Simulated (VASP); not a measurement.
Crystal: In3SbO4.

```
In Sb O
1.0
     5.37242    0.00000    0.00000
     0.00000    5.37242    0.00000
     0.00000    0.00000    5.37242
In Sb O
3 1 4
Cartesian
  2.6862 0.0000 0.0000
  0.0000 0.0000 2.6862
  0.0000 2.6862 0.0000
  0.0000 0.0000 0.0000
  1.3435 1.3435 1.3435
  4.0289 4.0289 1.3435
  4.0289 1.3435 4.0289
  1.3435 4.0289 4.0289
```

The cell was built by a generator and needn't be a form met in nature.

```yaml
Program: VASP 6.6.1
Task: relaxation of cell and atoms
Functional: PBE
Potentials_or_basis: VASP PAW PBE potentials, release 64 (In_d, Sb, O)
Cutoff: 520 eV
k_mesh: 3 × 3 × 3
Occupations: gaussian, width 0.15 eV
Spin: no spin polarisation
```

At the start: pressure 10.6 GPa; volume 19.38 Å³/atom.

**Question.** How do energy, volume and symmetry change on relaxing?

**Answer.** Over 20 steps the energy falls by 455.2 meV/atom and the volume is 32.70 Å³/atom (+68.7 %); space group P-43m (No. 215, to 0.05 Å).

Step by step:
```csv
step,energy change (eV),largest force (eV/Å),pressure (GPa),volume (Å³)
1,0.0000,0.2984,10.56,155.06
2,-0.6280,1.2915,-2.26,185.53
3,-0.6896,0.9695,-1.48,177.65
4,-0.6717,0.8078,1.62,173.93
5,-0.6830,0.8831,0.88,175.55
6,-0.6869,0.9310,0.65,176.56
7,-0.6880,0.9551,0.55,177.11
8,-0.8636,0.9493,0.50,181.02
9,-1.3620,0.8291,0.11,193.10
10,-2.1094,0.8740,-0.46,218.85
11,-2.5591,4.7369,4.54,277.02
12,-2.6030,1.0548,0.11,228.39
13,-3.5711,0.2851,0.96,251.93
14,-3.4121,1.9936,3.00,264.28
15,-3.6059,0.1994,2.13,255.11
16,-3.5967,0.6706,1.94,257.74
17,-1.3760,3.0624,-9.85,306.77
18,-3.6407,0.1987,-0.19,263.17
19,-3.6422,0.0915,-0.12,262.40
20,-3.6417,0.0028,0.27,261.62
```

Final structure:
```
In Sb O
1.0
     6.39576    0.00000    0.00000
     0.00000    6.39576    0.00000
     0.00000    0.00000    6.39576
In Sb O
3 1 4
Cartesian
  3.1979 0.0000 0.0000
  0.0000 0.0000 3.1979
  0.0000 3.1979 0.0000
  0.0000 0.0000 0.0000
  1.1067 1.1067 1.1067
  5.2891 5.2891 1.1067
  5.2891 1.1067 5.2891
  1.1067 5.2891 5.2891
```

Caveat: the volume moved by over 15 % at a fixed basis, so the end points are rough; the relaxation stopped at a loose force limit of 0.08 eV/Å, so its end isn't a converged minimum.

Timing: the PBE cell relaxation behind this (8 atoms in its input) took 6.6 min (wall time) on one MPI rank of Intel Xeon Platinum 8259CL (Skylake/Cascade Lake). Launch command: `mpirun -np 1 vasp_std > vasp.out`. The host was shared with other jobs, which can slow a run.
